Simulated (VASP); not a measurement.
Input of a VASP 6.6.1 run:

File INCAR:

```
  PREC = Accurate
  ENCUT = 520
  EDIFF = 1E-6
  ISMEAR = 0
  SIGMA = 0.1
  LREAL = False
  LASPH = True
  NELM = 100
  ALGO = Normal
  ISIF = 2
  LWAVE = False
  LCHARG = True
  ISPIN = 2
  MAGMOM = 3 3 3 3 3 3 3
  LORBIT = 11
  LMAXMIX = 4
  LELF = True
  LVHAR = True
  LVACPOTAV = True
```

Contents of KPOINTS:

```
regular mesh
0
Gamma
  12 12 1
```

The input POSCAR:

```
Fe
1.0
    2.8670000000      0.0000000000      0.0000000000
    0.0000000000      2.8670000000      0.0000000000
    0.0000000000      0.0000000000     22.6010000000
Fe
7
Direct
    0.0000000000      0.0000000000      0.3097208088
    0.5000000000      0.5000000000      0.3731472059
    0.0000000000      0.0000000000      0.4365736029
    0.5000000000      0.5000000000      0.5000000000
    0.0000000000      0.0000000000      0.5634263971
    0.5000000000      0.5000000000      0.6268527941
    0.0000000000      0.0000000000      0.6902791912
```

Potentials or basis: VASP PAW LDA potentials, release 64 (Fe).

Run with:

```sh
$ cat potpaw_LDA.64/Fe/POTCAR > POTCAR
$ mpirun -np 1 vasp_std > vasp.out
```

Q: Predict the net moment.

A: 17.33 μB per cell.

Q: Predict the site moments.

A: Fe +2.88, +2.25, +2.27, +2.13 μB.

Q: Predict the largest force.

A: 1.256 eV/Å.

Q: Predict the band gap on the k mesh.

A: None (metal or under the smearing width).

Forces on the atoms (eV/Å):
```
Fe   0.000  0.000  1.256
Fe   0.000  0.000 -0.242
Fe   0.000  0.000  0.185
Fe   0.000  0.000  0.000
Fe   0.000  0.000 -0.185
Fe   0.000  0.000  0.242
Fe   0.000  0.000 -1.256
```

The VASP run behind this took 20 min (wall time) on one MPI rank of Intel Xeon Platinum 8259CL (Skylake/Cascade Lake). The host was shared, so the time is rough.
